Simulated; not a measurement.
Method: DFT PBE, scalar-relativistic, plane waves, PAW. Cutoff 420 eV, Γ-centred meshes of about 0.25 Å⁻¹ or finer for metals and 0.3 Å⁻¹ for insulators (2π included), Gaussian smearing. No spin polarisation.

Temperature and zero-point effects are left out.

Compare these two cells of Ti₄Ge₃, each relaxed at this level.

A.

```cif
data_structure
_symmetry_space_group_name_H-M 'I4/mmm'
_symmetry_Int_Tables_number 139
_cell_length_a 3.4144
_cell_length_b 3.4144
_cell_length_c 19.4484
_cell_angle_alpha 90.000
_cell_angle_beta 90.000
_cell_angle_gamma 90.000
_cell_volume 226.73
loop_
_atom_site_label
_atom_site_type_symbol
_atom_site_symmetry_multiplicity
_atom_site_Wyckoff_symbol
_atom_site_fract_x
_atom_site_fract_y
_atom_site_fract_z
_atom_site_occupancy
Ti1 Ti 4 e 0.50000 0.50000 0.20979 1
Ti2 Ti 4 e 0.00000 0.00000 0.43126 1
Ge1 Ge 4 e 0.50000 0.50000 0.35194 1
Ge2 Ge 2 a 0.00000 0.00000 0.00000 1
```

B.

```cif
data_structure
_symmetry_space_group_name_H-M 'I-43d'
_symmetry_Int_Tables_number 220
_cell_length_a 7.7279
_cell_length_b 7.7279
_cell_length_c 7.7279
_cell_angle_alpha 90.000
_cell_angle_beta 90.000
_cell_angle_gamma 90.000
_cell_volume 461.52
loop_
_atom_site_label
_atom_site_type_symbol
_atom_site_symmetry_multiplicity
_atom_site_Wyckoff_symbol
_atom_site_fract_x
_atom_site_fract_y
_atom_site_fract_z
_atom_site_occupancy
Ti1 Ti 16 c 0.17722 0.67722 0.82278 1
Ge1 Ge 12 a 0.00000 0.25000 0.37500 1
```

Question: Which would you expect to be lower, and how large is the difference?

Answer: B is lower, by 178 meV/atom. A has space group I4/mmm (No. 139), 16.2 Å³/atom and no gap on its mesh; B has space group I-43d (No. 220), 16.5 Å³/atom and no gap. Counting Ge atoms around Ti (those within 1.25 times the shortest such distance or 1.15 times the sum of covalent radii; a slash parts the counts of unlike sites), A has Ti 5/8 and B has Ti 6. Both come from trial cells of a structure search.

Trial moments fell under 0.15 μB along the way in I4/mmm and I-43d; another start might hold them. With atoms moved at random, B came back. A had no clear such test and can be a saddle point.

Wall-clock times, where recorded: PBE single point (2 runs, 7 to 14 atoms), 89 s to 1.7 min each on one thread; PBE cell relaxation (2 runs, 7 to 14 atoms), 2.7 to 4 min each on one thread; PBE phonon run, 28 min on 3 threads. They ran on Intel Xeon at 2.7 GHz. Launch command of the longest: `dft run input.yaml --threads 3 --pin off --max-ram 7680MiB --backend cpu --events-out ev --progress --plain --runs-dir out`. This isn't a like-for-like benchmark. The hosts were shared, so the times are rough. The program was a development build.
